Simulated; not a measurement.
# HfB (100): surface energy and levels, part 2 of 2

This session takes HfB and sets out to find the bulk's equilibrium cell, then compute energy, relaxation and work function or band edges of the (100) face.

DFT PBE, scalar-relativistic, plane waves, PAW. Earlier steps stand in the parts before.

## (5) Bulk reference on the slab's mesh

The input, input.yaml:

```yaml
crystal:
  lattice:
    - [3.4180103421, 0.0, 0.0]
    - [0.0, 3.4180103421, 0.0]
    - [1.709005171, 1.709005171, 2.4168982911]
  atoms:
    - { symbol: Hf, position: [0.5, 0.5, 0.0] }
    - { symbol: B, position: [0.0, 0.0, 0.0] }
basis:
  ecutwfc: 420
kpoints:
  mp_grid: { grid: [10, 10, 14] }
hamiltonian:
  xc: pbe
scf:
  occupations: { method: gaussian, width: 0.1 }
output:
  forces: true
  stress: true
  eigenvalues: true
```

Command:

```console
dft run input.yaml --threads 2 --pin off --max-ram 5632MiB --backend cpu --events-out ev --progress --plain --runs-dir out
```

What it wrote (excerpt; [...] marks lines left out):

```text
Warning: crystal.symmetry: narrowed to the stabiliser of the k-point mesh — unitary ops 48 → 4; excluded 44 operations that carry a point of the 10×10×14 mesh (shift [0, 0, 0]) off the mesh (the run samples exactly the mesh kpoints.mp_grid names, as under crystal.symmetry.detect: false, [...]
Warning: RAYON_NUM_THREADS=2 ignored (pool sized by the plan → 2); use --threads N
[...]
Pseudopotentials: kind: paw
Pseudopotential: Hf, paw, valence charge 26, recommended cutoff 420 eV (normal), Hf.paw
Pseudopotential: B, paw, valence charge 3, recommended cutoff 420 eV (normal), B.paw
Functional definition: PBE
[...]
Crystal: 2 atoms, lattice volume = 28.236 Å³
Basis set: ecut = 420 eV, 537 PW (Γ), exchange–correlation on 48×48×48 points (8 copies of the dense FFT grid, shifted against one another)
Bands: 19, of which v1, the nominal top of the filled ones, is band 15 counted from 1 (14 counted from 0)
Symmetry: 4 space group operations
k-points: 392 of 1400
[...]
SCF iter   1: F=—  HF=-15878.109228 eV  |F-HF|=—  |Δ(HF+E_count)|=         —  Δρ=2.10e-3  dr2=1.23e-3  ethr=1.77e-3  ⟨swp⟩=4.0  Hψ=28993  notcnv=0
[...]
SCF iter   7: F=-15878.109182 eV  HF=-15878.109182 eV  |F-HF|=6.18e-11  |Δ(HF+E_count)|=   1.91e-8  Δρ=1.73e-6  dr2=4.64e-10  ethr=8.49e-11  ⟨swp⟩=4.1  Hψ=24811  notcnv=0
[...]
SCF converged after 7 iterations
Free energy (F): -15878.109182 eV
[...]
E sigma→0 (E₀):  -15878.105475 eV
Entropy (-TS):   -0.007414 eV (-3.707 meV/atom)
Fermi energy:    16.971405 eV
[...]
--- Forces (eV/Å), atoms counted from 1 ---
  atom   1  Hf     0.00000000     0.00000000     0.00000000
  atom   2  B      0.00000000     0.00000000     0.00000000
[...]
--- Stress (GPa, compression-positive) ---
        0.156233       0.053908      -0.081388
        0.053908       0.156233      -0.081388
       -0.081388      -0.081388      -0.032508
  P = ⅓ Tr σ = 0.0933 GPa (0.933 kbar)
--- Band table (eV; the first three rows and the last of 392) ---
  k-point 0: bands = ["-43.5181", "-12.0419", "-12.0385", "-12.0384", "6.4813", "6.4929", "6.4942", "6.4943", "6.5449", "6.5451", "6.5457", "7.8643", "19.0171", "19.0172", "19.0200", "20.6055", "20.6080", "20.6082", "20.6797"]
[...]
```

Run time: 5.8 s. Hardware: 2 threads of Arm Neoverse V1, shared host; peak memory 0.45 GiB.

The bulk reference has the slab's in-plane cell, mesh and smearing. Its energy with the smearing taken to zero: -7939.0527 eV/atom.

## (6) The (100) slab

Miller indices refer to the conventional cell of the relaxed bulk, Fm-3m (No. 225): a = 4.834 Å, b = 4.834 Å, c = 4.834 Å, α = 90.00°, β = 90.00°, γ = 90.00°.

The slab is a (100) slab, 9.7 Å thick as cut, with 15 Å of vacuum; its outer planes are HfB (top) and HfB (bottom).

The slab as cut. Its planes from the bottom up:

```csv
plane,atoms per cell,height over the lowest (Å)
1,HfB,0.00
2,HfB,2.42
3,HfB,4.83
4,HfB,7.25
5,HfB,9.67
```

## (7) The slab as cut, atoms at the bulk's places

A dipole layer in the vacuum cancels the field that periodic copies would set up if the slab's two faces differ.

The input, input.yaml:

```yaml
crystal:
  lattice:
    - [3.4180103421, 0.0, 0.0]
    - [0.0, 3.4180103421, 0.0]
    - [0.0, 0.0, 24.6675931642]
  atoms:
    - { symbol: Hf, position: [0.0, 0.0, 0.304042634] }
    - { symbol: B, position: [0.5, 0.5, 0.304042634] }
    - { symbol: Hf, position: [0.5, 0.5, 0.402021317] }
    - { symbol: B, position: [0.0, 0.0, 0.402021317] }
    - { symbol: Hf, position: [0.0, 0.0, 0.5] }
    - { symbol: B, position: [0.5, 0.5, 0.5] }
    - { symbol: Hf, position: [0.5, 0.5, 0.597978683] }
    - { symbol: B, position: [0.0, 0.0, 0.597978683] }
    - { symbol: Hf, position: [0.0, 0.0, 0.695957366] }
    - { symbol: B, position: [0.5, 0.5, 0.695957366] }
basis:
  ecutwfc: 420
kpoints:
  mp_grid: { grid: [10, 10, 1] }
hamiltonian:
  xc: pbe
scf:
  occupations: { method: gaussian, width: 0.1 }
output:
  forces: true
  eigenvalues: true
efield:
  axis: 3
  dipole_correction: true
  ramp_width: 0.04
```

Command:

```console
dft run input.yaml --threads 2 --pin off --max-ram 5632MiB --backend cpu --events-out ev --progress --plain --runs-dir out
```

What it wrote (excerpt; [...] marks lines left out):

```text
Warning: RAYON_NUM_THREADS=2 ignored (pool sized by the plan → 2); use --threads N
[...]
[... 4 set-up lines as earlier in the session ...]
[...]
Crystal: 10 atoms, lattice volume = 288.186 Å³
Basis set: ecut = 420 eV, 5599 PW (Γ), exchange–correlation on 48×48×360 points (8 copies of the dense FFT grid, shifted against one another)
Bands: 87, of which v1, the nominal top of the filled ones, is band 73 counted from 1 (72 counted from 0)
Symmetry: 8 space group operations
k-points: 21 of 100
[...]
SCF converged after 8 iterations
Free energy (F): -79387.664529 eV
[...]
E sigma→0 (E₀):  -79387.651998 eV
Entropy (-TS):   -0.025062 eV (-2.506 meV/atom)
Fermi energy:    6.263810 eV
Dipole field:    D = -0.000009 V/Å  (p = -0.000015 e·Å, saw-weighted, corrected)
Work function:   Φ+ = 4.3128 eV   Φ− = 4.3126 eV
Levels:          The Fermi level and band energies are counted from a zero that moves with the ramp; work functions are not
[...]
--- Forces (eV/Å), atoms counted from 1 ---
  atom   1  Hf    -0.00000000     0.00000000     0.34389382
  atom   2  B      0.00000000     0.00000000    -0.05964927
  atom   3  Hf    -0.00000000     0.00000000    -0.30655088
  atom   4  B     -0.00000000     0.00000000     0.10303577
  atom   5  Hf     0.00000000     0.00000000     0.00000194
  atom   6  B     -0.00000000     0.00000000    -0.00000029
  atom   7  Hf    -0.00000000     0.00000000     0.30655196
  atom   8  B      0.00000000     0.00000000    -0.10303380
[...]
--- Band table (eV; the first three rows and the last of 21) ---
[...]
```

Wall time 25 s (2 threads of Arm Neoverse V1, shared host); peak memory 0.75 GiB.

This gives work function 4.31 eV.

## (8) Changing settings: n_extra_bands 16

Edit input.yaml of step 7 so:

```diff
@@ -24,2 +24,3 @@
   occupations: { method: gaussian, width: 0.1 }
+  n_extra_bands: 16
 output:
```

Command:

```console
dft run input.yaml --threads 2 --pin off --max-ram 5632MiB --backend cpu --events-out ev --progress --plain --runs-dir out
```

What it wrote (excerpt; [...] marks lines left out):

```text
Warning: RAYON_NUM_THREADS=2 ignored (pool sized by the plan → 2); use --threads N
scf.n_extra_bands = 16 over 73 filled bands (N_el = 145.0): the run solves 89 bands
[...]
[... 4 set-up lines as earlier in the session ...]
[...]
Crystal: 10 atoms, lattice volume = 288.186 Å³
Basis set: ecut = 420 eV, 5599 PW (Γ), exchange–correlation on 48×48×360 points (8 copies of the dense FFT grid, shifted against one another)
Bands: 89, of which v1, the nominal top of the filled ones, is band 73 counted from 1 (72 counted from 0)
[... 1 set-up line as earlier in the session ...]
k-points: 21 of 100
[...]
SCF converged after 8 iterations
Free energy (F): -79387.664529 eV
[...]
E sigma→0 (E₀):  -79387.651998 eV
Entropy (-TS):   -0.025062 eV (-2.506 meV/atom)
Fermi energy:    6.263813 eV
Dipole field:    D = -0.000009 V/Å  (p = -0.000014 e·Å, saw-weighted, corrected)
Work function:   Φ+ = 4.3128 eV   Φ− = 4.3126 eV
Levels:          The Fermi level and band energies are counted from a zero that moves with the ramp; work functions are not
[...]
--- Forces (eV/Å), atoms counted from 1 ---
  atom   1  Hf    -0.00000000     0.00000000     0.34389173
  atom   2  B      0.00000000     0.00000000    -0.05964956
  atom   3  Hf    -0.00000000     0.00000000    -0.30655043
  atom   4  B      0.00000000     0.00000000     0.10303896
  atom   5  Hf    -0.00000000     0.00000000     0.00000215
  atom   6  B     -0.00000000     0.00000000    -0.00000001
  atom   7  Hf    -0.00000000     0.00000000     0.30655110
  atom   8  B     -0.00000000     0.00000000    -0.10303754
[...]
--- Band table (eV; the first three rows and the last of 21) ---
[...]
```

Run time: 26 s. Hardware: 2 threads of Arm Neoverse V1, shared host; peak memory 0.77 GiB.

```csv
run,ending,energy change,gap (eV),force (eV/Å),cycles,time
step 7,converged,0,0.00,0.34,8,25 s
variant,converged,0.0 meV/atom,0.00,0.34,8,26 s
```

Energy and cycle count are those of the reference, so the change (band count) left the result and the number of cycles as they were.

## (9) All atoms of the slab relaxed

Edit input.yaml of step 7 so:

```diff
@@ -27,2 +27,6 @@
   eigenvalues: true
+relax:
+  adjacent_minimum: "off"
+  f_tol: 0.02
+  max_steps: 60
 efield:
```

Command:

```console
dft run input.yaml --threads 2 --pin off --max-ram 5632MiB --backend cpu --events-out ev --progress --plain --runs-dir out
```

What it wrote:

```text
Warning: RAYON_NUM_THREADS=2 ignored (pool sized by the plan → 2); use --threads N
[... 9 set-up lines as earlier in the session ...]
Crystal: 10 atoms, lattice volume = 288.186 Å³
Basis set: ecut = 420 eV, 5599 PW (Γ), exchange–correlation on 48×48×360 points (8 copies of the dense FFT grid, shifted against one another)
Bands: 87, of which v1, the nominal top of the filled ones, is band 73 counted from 1 (72 counted from 0)
[... 1 set-up line as earlier in the session ...]
k-points: 21 of 100
[... 8 set-up lines as earlier in the session ...]
SCF iter   1: F=—  HF=-79387.749857 eV  |F-HF|=—  |Δ(HF+E_count)|=         —  Δρ=5.48e-3  dr2=2.14e0  ethr=1.77e-3  p=0.000 e·Å  D=3.01e-13 V/Å  ΔV_dip=-0.00 eV  dr2_dipole=1.62e-6  V_vac-E_F(+/−)=4.57/4.57 eV  ⟨swp⟩=5.7  Hψ=5935  notcnv=0  defer=51
efield: sawtooth ramp at fractional position 0.9800 (placed from the atoms, in the widest stretch of the axis that holds none; the zero of the levels goes with the place), width 0.0400; the density the first Hamiltonian is built on has a dipole p = 0.000 e·Å; the dipole correction subtracts the counter field D = 3.01e-13 V/Å, which shifts the + side's vacuum level by -0.00 eV against the − side's; the planar-averaged density in the ramp window peaks in size at 4.7e-5 e/Å³
preconditioner: auto → LDOS  [metal: Δε(μ)=0.048 eV  Ē_g=16.231 eV  σ=0.100 eV  W_gap=0.26  n_scr=70 (ndim 8)  ℏωp=25.4 eV  f_vac=0.468  D(μ)=4.73/eV (n_scr^D=12)  β→1.0]
SCF iter   2: F=—  HF=-79387.675228 eV  |F-HF|=—  |Δ(HF+E_count)|=   7.46e-2  Δρ=2.42e-3  dr2=2.81e-1  ethr=1.47e-3  p=-0.000 e·Å  D=-4.40e-5 V/Å  ΔV_dip=0.00 eV  dr2_dipole=1.12e-5  V_vac-E_F(+/−)=4.27/4.27 eV  ⟨swp⟩=2.0  Hψ=2212  notcnv=0  defer=142
SCF iter   3: F=—  HF=-79387.666047 eV  |F-HF|=—  |Δ(HF+E_count)|=   9.18e-3  Δρ=5.85e-4  dr2=1.10e-2  ethr=1.94e-4  p=-0.000 e·Å  D=-2.60e-6 V/Å  ΔV_dip=0.00 eV  dr2_dipole=1.70e-7  V_vac-E_F(+/−)=4.33/4.33 eV  ⟨swp⟩=2.0  Hψ=1878  notcnv=0  defer=156
SCF iter   4: F=—  HF=-79387.664350 eV  |F-HF|=—  |Δ(HF+E_count)|=   1.70e-3  Δρ=1.83e-4  dr2=1.07e-4  ethr=7.57e-6  p=0.000 e·Å  D=3.21e-7 V/Å  ΔV_dip=-0.00 eV  dr2_dipole=6.91e-9  V_vac-E_F(+/−)=4.32/4.32 eV  ⟨swp⟩=2.3  Hψ=2771  notcnv=0  defer=156
SCF iter   5: F=—  HF=-79387.664531 eV  |F-HF|=—  |Δ(HF+E_count)|=   1.81e-4  Δρ=9.93e-5  dr2=5.41e-5  ethr=7.39e-8  p=0.000 e·Å  D=7.00e-7 V/Å  ΔV_dip=-0.00 eV  dr2_dipole=5.77e-10  V_vac-E_F(+/−)=4.31/4.31 eV  ⟨swp⟩=2.2  Hψ=3252  notcnv=0  defer=141
iter 6 did not close the SCF: its close was put off until two iterations running show no level that it waits for move by more than its bar (scf_convergence_deferred on its scf_iter line)
SCF iter   6: F=-79387.664521 eV  HF=-79387.664527 eV  |F-HF|=6.35e-6  |Δ(HF+E_count)|=   3.59e-6  Δρ=3.38e-5  dr2=9.05e-6  ethr=6.90e-9  p=0.000 e·Å  D=5.84e-7 V/Å  ΔV_dip=-0.00 eV  dr2_dipole=7.73e-11  V_vac-E_F(+/−)=4.31/4.31 eV  ⟨swp⟩=12.0  Hψ=9956  notcnv=0
iter 7 did not close the SCF: its close was put off until two iterations running show no level that it waits for move by more than its bar (scf_convergence_deferred on its scf_iter line)
SCF iter   7: F=-79387.664528 eV  HF=-79387.664528 eV  |F-HF|=7.18e-8  |Δ(HF+E_count)|=   1.50e-6  Δρ=1.02e-5  dr2=3.83e-7  ethr=6.24e-9  p=0.000 e·Å  D=1.84e-7 V/Å  ΔV_dip=-0.00 eV  dr2_dipole=2.06e-11  V_vac-E_F(+/−)=4.31/4.31 eV  ⟨swp⟩=5.3  Hψ=7245  notcnv=0
SCF iter   8: F=-79387.664529 eV  HF=-79387.664529 eV  |F-HF|=1.24e-8  |Δ(HF+E_count)|=   2.20e-7  Δρ=3.33e-6  dr2=3.06e-8  ethr=2.64e-10  p=0.000 e·Å  D=8.09e-8 V/Å  ΔV_dip=-0.00 eV  dr2_dipole=2.61e-13  V_vac-E_F(+/−)=4.31/4.31 eV  ⟨swp⟩=3.3  Hψ=5825  notcnv=0
SCF 1 converged in 8 iterations: F = -79387.664529 eV  dr2 = 3.06e-8
relax step   1: F+E_penalty+E_count = -79387.66452870 eV  Δ(F+E_penalty+E_count) = +0.000e0 eV  max|allowed force component| = 3.439e-1 eV/Å  Δτ_max = 0.0000 Å  (8 SCF iters, dr2 threshold 1.00e-5 eV, accepted)
[... 17 lines left out ...]
relax step   2: F+E_penalty+E_count = -79387.62888435 eV  Δ(F+E_penalty+E_count) = +3.564e-2 eV  max|allowed force component| = 6.205e-1 eV/Å  Δτ_max = 0.1105 Å  (9 SCF iters, dr2 threshold 7.39e-6 eV, rejected (line search))
[... 10 lines left out ...]
relax step   3: F+E_penalty+E_count = -79387.68494371 eV  Δ(F+E_penalty+E_count) = -2.042e-2 eV  max|allowed force component| = 3.760e-2 eV/Å  Δτ_max = 0.0482 Å  (7 SCF iters, accepted)
[... 8 lines left out ...]
relax step   4: F+E_penalty+E_count = -79387.68490292 eV  Δ(F+E_penalty+E_count) = +4.079e-5 eV  max|allowed force component| = 3.314e-2 eV/Å  Δτ_max = 0.0068 Å  (5 SCF iters, rejected (line search))
[... 8 lines left out ...]
relax step   5: F+E_penalty+E_count = -79387.68512859 eV  Δ(F+E_penalty+E_count) = -1.849e-4 eV  max|allowed force component| = 2.342e-3 eV/Å  Δτ_max = 0.0032 Å  (5 SCF iters, accepted)
SCF converged after 5 iterations
Free energy (F): -79387.685129 eV
Harris-Foulkes:  -79387.685129 eV  (|F-HF|=1.10e-8)
Internal energy: -79387.657860 eV  (E = F + TS)
E sigma→0 (E₀):  -79387.671494 eV
Entropy (-TS):   -0.027269 eV (-2.727 meV/atom)
Fermi energy:    6.206756 eV
Dipole field:    D = -0.000000 V/Å  (p = -0.000000 e·Å, saw-weighted, corrected)
Work function:   Φ+ = 4.4096 eV   Φ− = 4.4096 eV
Levels:          The Fermi level and band energies are counted from a zero that moves with the ramp; work functions are not
--- Per-component energies (eV) ---
  E_band       = -1438.492094
  E_kinetic    = 2340.324709
  E_local      = -208314.879294  (includes V_loc(G=0)·N_el)
  E_nonlocal   = -6156.901139
  E_hartree    = 102552.559512
  E_xc         = -1654.968363
  E_vxc        = -1514.007478  (∫ρ·V_xc dr)
  E_paw        = -35030.487028  (= ΣΔE_a)
  E_vpaw       = 7101.850444  (= ΣTr[D̂ρ^β])
  E_aug_tail   = -0.000016  (compensation charges beyond the density's cutoff)
  E_efield     = 0.000000  (sawtooth field / dipole correction)
  E_vefield    = -0.000000  (∫n·V_field dr)
  E_ewald      = 66876.693759
  E_smearing   = -0.027269  (= −TS)
  E_closure    = 0.000000  (closes the sum)
  Σ components = -79387.685129   (vs F -79387.685129, Δ=0.00e0)
--- Forces (eV/Å), atoms counted from 1 ---
  atom   1  Hf    -0.00000000     0.00000000     0.00071955
  atom   2  B     -0.00000000     0.00000000    -0.00234244
  atom   3  Hf     0.00000000     0.00000000     0.00115643
  atom   4  B     -0.00000000     0.00000000     0.00136049
  atom   5  Hf    -0.00000000     0.00000000    -0.00000020
  atom   6  B      0.00000000     0.00000000     0.00000025
  atom   7  Hf     0.00000000     0.00000000    -0.00115665
  atom   8  B      0.00000000     0.00000000    -0.00136049
  atom   9  Hf    -0.00000000     0.00000000    -0.00071876
  atom  10  B      0.00000000     0.00000000     0.00234186
  max |Σ_I F_I| component: 3.99e-8 eV/Å
--- Band table (eV; the first three rows and the last of 21) ---
  k-point 0: bands = ["-54.9602", "-54.9602", "-54.3313", "-54.3304", "-54.2140", "-23.8403", "-23.8400", "-23.4602", "-23.4602", "-23.4602", "-23.4602", "-23.1477", "-23.0565", "-22.9688", "-22.9688", "-22.9448", "-22.9448", "-22.8480", "-22.8216", "-22.8216", "-4.9934", "-4.9934", "-4.9679", "-4.9679", "-4.9679", "-4.9679", "-4.9506", "-4.9506", "-4.9258", "-4.9258", "-4.8707", "-4.8707", "-4.8707", "-4.8707", "-4.3274", "-4.3261", "-4.3188", "-4.3183", "-4.3183", "-4.3174", "-4.3172", "-4.3172", "-4.3025", "-4.3010", "-4.2985", "-4.2985", "-4.2966", "-4.2966", "-4.2134", "-4.2112", "-4.2112", "-4.1972", "-4.1896", "-4.1798", "-4.1798", "-2.7175", "-2.0908", "-1.1903", "-0.4880", "-0.2200", "4.4130", "4.5854", "5.2469", "5.4642", "5.5866", "5.7555", "6.4309", "6.9150", "7.2205", "7.6299", "7.6299", "7.6303", "7.6303", "7.9041", "7.9041", "7.9297", "7.9423", "7.9423", "8.7529", "9.1370", "9.1370", "9.3152", "9.3152", "9.8722", "10.0127", "10.2071", "10.3709"]
[... 3 lines left out ...]
--- Relaxed structure (5 steps of the walk, 3 accepted, 0 SCFs on fresh bases) ---
  F+E_penalty+E_count = -79387.68512859 eV   max|allowed force component| = 2.342e-3 eV/Å
  atoms:
    - { symbol: Hf, position: [1.7883417580651255e-37, 0.0, 0.3058691257422386] }
    - { symbol: B, position: [0.5, 0.5, 0.30434004810905413] }
    - { symbol: Hf, position: [0.5, 0.5, 0.40165554396004916] }
    - { symbol: B, position: [6.878237531019714e-38, 0.0, 0.4030561494866624] }
    - { symbol: Hf, position: [4.126942518611828e-38, 0.0, 0.5000000003143775] }
    - { symbol: B, position: [0.5, 0.5, 0.49999999909362336] }
    - { symbol: Hf, position: [0.5, 0.5, 0.5983444565220171] }
    - { symbol: B, position: [-4.126942518611828e-38, 0.0, 0.5969438501490844] }
    - { symbol: Hf, position: [-2.613730261787491e-37, 0.0, 0.6941308717655997] }
    - { symbol: B, position: [0.5, 0.5, 0.6956599548572938] }
```

Run time: 2.7 min. Hardware: 2 threads of Arm Neoverse V1, shared host; peak memory 0.8 GiB.

The steps of the relaxation:

```csv
step,E - E(step 1) (eV/cell),largest force component (eV/Å)
1,0.0000,0.3439
2,0.0356,0.6205
3,-0.0204,0.0376
4,-0.0204,0.0331
5,-0.0206,0.0023
```

Step 1 is the start. Steps 2, 4 were tried and not accepted.

Read from this run: work function 4.41 eV.

Plane-averaged electrostatic potential energy of an electron across the slab, counted from the Fermi level:

z (Å), V (eV) and a bar:
```
     1.64       4.41 ##############################
     2.19       4.41 ##############################
     2.47       4.41 ##############################
     3.01       4.41 ##############################
     3.29       4.41 ##############################
     3.84       4.40 ##############################
     4.39       4.38 ##############################
     4.66       4.36 ##############################
     5.21       4.21 ##############################
     5.48       4.03 #############################
     6.03       3.01 ############################
     6.58      -0.70 ######################
     6.85      -5.22 ###############
     7.40     -14.84 
     7.67     -14.48 #
     8.22      -4.76 ################
     8.50      -0.76 ######################
     9.04      -1.68 #####################
     9.59     -12.01 #####
     9.87     -14.94 
    10.42      -8.84 #########
    10.69      -2.97 ###################
    11.24       0.53 ########################
    11.79      -7.55 ###########
    12.06     -12.95 ###
    12.61     -12.95 ###
    12.88      -7.55 ###########
    13.43       0.53 ########################
    13.98      -2.97 ###################
    14.25      -8.84 #########
    14.80     -14.94 
    15.07     -12.01 #####
    15.62      -1.68 #####################
    16.17      -0.76 ######################
    16.45      -4.76 ################
    16.99     -14.48 #
    17.27     -14.84 
    17.82      -5.22 ###############
    18.09      -0.70 ######################
    18.64       3.01 ############################
    19.19       4.03 #############################
    19.46       4.21 ##############################
    20.01       4.36 ##############################
    20.28       4.38 ##############################
    20.83       4.40 ##############################
    21.38       4.41 ##############################
    21.65       4.41 ##############################
    22.20       4.41 ##############################
    22.47       4.41 ##############################
    23.02       4.41 ##############################
```

## (10) What the (100) slab gives

The surface energy is (E_slab − N·E_bulk) / 2A, with N = 10 atoms and A = 11.68 Å².

|  | as cut | relaxed |
| --- | --- | --- |
| surface energy, mean of both faces | 1.97 J/m² | 1.96 J/m² |
| work function | 4.31 eV | 4.41 eV |
| dipole along +c (e·Å/cell) | 0.000 | 0.000 |

How the layers moved (bottom to top):

```csv
plane,atoms,"spacing to the next, as cut (Å)",relaxed (Å),change (%),rumpling (Å)
1,HfB,2.417,2.399,-0.7,0.038
2,HfB,2.417,2.409,-0.3,0.035
3,HfB,2.417,2.409,-0.3,0.000
4,HfB,2.417,2.399,-0.7,0.035
5,HfB,,,,0.038
```

## (11) What came out

What follows sums up all 2 parts. Changes of volume or cell count from the first structure of part 1.

| quantity | value |
| --- | --- |
| bulk: relaxed cell (conventional) | a = 4.834 Å, b = 4.834 Å, c = 4.834 Å, α = 90.00°, β = 90.00°, γ = 90.00° |
| bulk: space group (0.01 Å) | Fm-3m (No. 225) |
| bulk: volume | 14.12 Å³/atom |
| bulk: formation energy (elements from runs with the same settings, not shown) | -0.42 eV/atom |
| surface energy, (100), cut with HfB on top | 1.96 J/m² |
| work function, (100), cut with HfB on top | 4.41 eV |

In words: The bulk cell grew by 14.5 % in volume on relaxing. On (100) the top spacing contracts by 0.7 %, and relaxation gains 0.013 J/m² a face. Spin-orbit coupling is left out for Hf.
